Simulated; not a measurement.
All numbers below come from DFT PBE, scalar-relativistic, plane waves, PAW. Cutoff 420 eV, Γ-centred meshes of about 0.25 Å⁻¹ or finer for metals and 0.3 Å⁻¹ for insulators (2π included), Gaussian smearing. No spin polarisation.

These relaxed cells of Be₃CdSe₄ both derive from the zinc-blende structure, more or less distorted, and differ in how Be and Cd are arranged on its sites.

Cell 1.

Space group P-43m (No. 215). a = 5.445 Å, b = 5.445 Å, c = 5.445 Å, α = 90.00°, β = 90.00°, γ = 90.00°
| atom | site | symmetry | x | y | z |
| --- | --- | --- | --- | --- | --- |
| Be | 3c | -42.m | 0.5000 | 0.5000 | 0.0000 |
| Cd | 1a | -43m | 0.0000 | 0.0000 | 0.0000 |
| Se | 4e | .3m | 0.2726 | 0.2726 | 0.7274 |

Cell 2.

Space group P-4m2 (No. 115). a = 3.785 Å, b = 3.785 Å, c = 11.166 Å, α = 90.00°, β = 90.00°, γ = 90.00°
```
atom  site  symmetry       x       y       z
  Be    2f      2mm. 0.5000  0.5000  0.2736
  Be    1d      -4m2  0.0000  0.0000  0.5000
  Cd    1a      -4m2  0.0000  0.0000  0.0000
  Se    2g      2mm. 0.5000  0.0000  0.3871
  Se    2g      2mm. 0.5000  0.0000  0.8363
```

Q: Which of the two orders is favoured, and by what margin per atom?

A: Cell 2 (P-4m2) is lower; cell 1 (P-43m) lies 34 meV/atom higher. Cell 2, 20.0 Å³/atom, gap 2.17 eV on its mesh: Be on a site of symmetry 2mm has 4 Se at 2.26–2.28 Å; Be on a site of symmetry -4m2 has 4 Se at 2.27 Å; Cd is surrounded by 4 Se at 2.63 Å; Se on its first site has 4 Be at 2.27–2.28 Å; 1 more site not described. Cell 1, 20.2 Å³/atom, gap 2.61 eV on its mesh: around Be lie 4 Se at 2.30 Å; Cd is surrounded by 4 Se at 2.57 Å; Se is surrounded by 3 Be at 2.30 Å and 1 Cd at 2.57 Å. Another cell of the search lies lower still, by 13 meV/atom.

Kohn–Sham gaps at this level usually fall short of measured ones. With atoms moved at random, cell 2 came back. Cell 1 had no clear such test and can be a saddle point. Other orderings may lie lower.

Cost: 3 of the runs behind this (PBE cell relaxation; inputs of 8 to 16 atoms) took 18 s to 4.7 min of wall time each, on one thread of Intel Xeon 6975P-C (Granite Rapids). Launch command: `dft run input.yaml --threads 1 --pin off --max-ram 2560MiB --backend cpu --events-out ev --progress --plain --runs-dir out`. The hosts were shared with other jobs. The program was a development build.
